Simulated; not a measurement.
## Strain and the gap of CuF (zincblende)

CuF (zincblende), relaxed with r2SCAN in a plane-wave code. Space group F-43m (No. 216), cubic; a = 4.780 Å in the conventional setting, 13.65 Å³ an atom. Cu has 4 F at 2.07 Å; F has 4 Cu at 2.07 Å.

The axes x, y and z are those of this cell:
```
CELL_PARAMETERS angstrom
0.00000 2.38992 2.38992
2.38992 0.00000 2.38992
2.38992 2.38992 0.00000
ATOMIC_POSITIONS crystal
Cu 0.00000 0.00000 0.00000
F 0.25000 0.25000 0.25000
```

Unstrained: HSE06 gives a direct gap of 0.387 eV at Γ. Meshes: HSE06 6×6×6. Strains are changes of length per length. After each strain the atoms were relaxed again with r2SCAN within the symmetry that the strain leaves, so tilts or polar shifts that break it weren't tested; points keep the names that they have in the unstrained zone. Values at 0 K without nuclear motion; spin polarisation is off, and the phase may be a hypothetical one.

Changes of the least gap in eV (an overlap counts as a negative gap):
```
                          strain  volume change (%)  space group   HSE06
isotropic -0.5 % on every length               -1.5        F-43m  -0.025
        uniaxial +3.17 % along z               +3.2        I-4m2  +0.043
        uniaxial -3.75 % along x               -3.7        I-4m2  -0.099
```

Isotropic -0.5 % on every length. HSE06: the gap goes from 0.387 to 0.362 eV (-0.025 eV). For HSE06, dE_g/d ln V = 1.7 eV over this step.

Uniaxial +3.17 % along z, other directions held. HSE06: the gap goes from 0.387 to 0.430 eV (+0.043 eV); with HSE06 the top three valence levels at Γ, degenerate before, become 2+1 from the top over 54 meV.

Uniaxial -3.75 % along x, other directions held. HSE06: the gap goes from 0.387 to 0.288 eV (-0.099 eV); with HSE06 the top three valence levels at Γ, degenerate before, become 1+2 from the top over 69 meV.

The meshes of the hybrids are coarse, so their gaps aren't converged to the digits shown.

The splittings at Γ are without spin-orbit coupling, which regroups them where it is of like size or larger.

Run times: 4 timed runs behind this (HSE06 single point; inputs of 2 atoms) took 11 s to 2.8 min of wall time each, on 2 to 4 threads (processor not recorded). Launch command of the longest: `dft run input.yaml --threads 2 --pin off --max-ram 2211MiB --backend cpu --events-out ev --progress --plain --runs-dir out`. The program was a development build.
